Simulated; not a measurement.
## Which arrangement of a defect in rocksalt LiH is lowest?

Calculated with an electronic-structure code (density functional theory, PAW, plane waves); no spin–orbit coupling unless a column names it. Supercell H31ZnLi31, charge 0, a = 7.960 Å, b = 7.960 Å, c = 7.960 Å, α = 90.00°, β = 90.00°, γ = 90.00°, the single k point (¼, ¼, ¼) without its symmetry partners. All starts hold the same atoms, so total energies compare directly. Each was relaxed with PBEsol in a fixed cell; other functionals are single points on PBEsol atoms.

Starts (places in fractions of the cell):
- start 1: Zn started on a H site and a Li vacancy, 1.99 Å apart on the ideal sites at (0.250, 0.500, 0.500; 0.000, 0.500, 0.500)
- start 2: Zn started on a H site and a Li vacancy, 4.45 Å apart on the ideal sites at (0.250, 0.500, 0.500; 0.000, 0.000, 0.500)
- start 3: Zn started on a H site and a Li vacancy, 5.97 Å apart on the ideal sites at (0.250, 0.500, 0.500; 0.000, 0.000, 0.000)
- start 4: Zn started on a H site and a Li vacancy, 3.45 Å apart on the ideal sites at (0.250, 0.500, 0.500; 0.000, 0.250, 0.250)

Question: Which start is likely to end lowest, and by about how much?

Answer: PBEsol: start 1, start 2 (one structure), by 1.87 eV over the next; r²SCAN: start 1, start 2 (one structure), by 1.78 eV over the next.

```csv
start,PBEsol energy above the lowest (eV),r²SCAN energy above the lowest (eV),"moment (μB; PBEsol, r²SCAN)",nearest atoms at the end (Å)
start 1,0.00,0.00,0 (no spin),"H 2.02, H 2.02, H 2.02, H 2.03"
start 2,0.00,0.00,0 (no spin),"H 2.02, H 2.02, H 2.02, H 2.02"
start 3,1.89,1.79,0 (no spin),"H 1.75, H 1.75, H 1.77, Li 2.21"
start 4,1.87,1.78,0 (no spin),"H 1.75, H 1.78, H 1.78, Li 2.21"
```

The functionals agree on the lowest. By r²SCAN the Boltzmann weight of the second against the lowest is about 1e-09 at 1000 K, before site counts and vibrations. In start 1, start 2, start 3, start 4 an atom moved over 1.2 Å, so the end is another structure than the start's name says.

Nearest atoms count from the first placed atom, else from the first vacant site. Each end is a point of small forces, not tested as a minimum, and a lower structure may exist that no start reached.

Timing: 8 timed runs behind this (inputs of 63 atoms) needed 9.2 to 33 s of wall time each (median 16 s), on 7 threads of Arm Neoverse V2. Of these: r2SCAN single point (4 runs), 9.2 to 10 s each; PBEsol relaxation (3 runs), 21 to 33 s each. Launch command: `dft run in.yaml --threads 7 --pin off --max-ram 13300MiB --runs-dir r --events-out ev --progress --plain`. The times give a sense of scale, and aren't a controlled comparison. The hosts were shared, so the times are rough. The program was a development build.
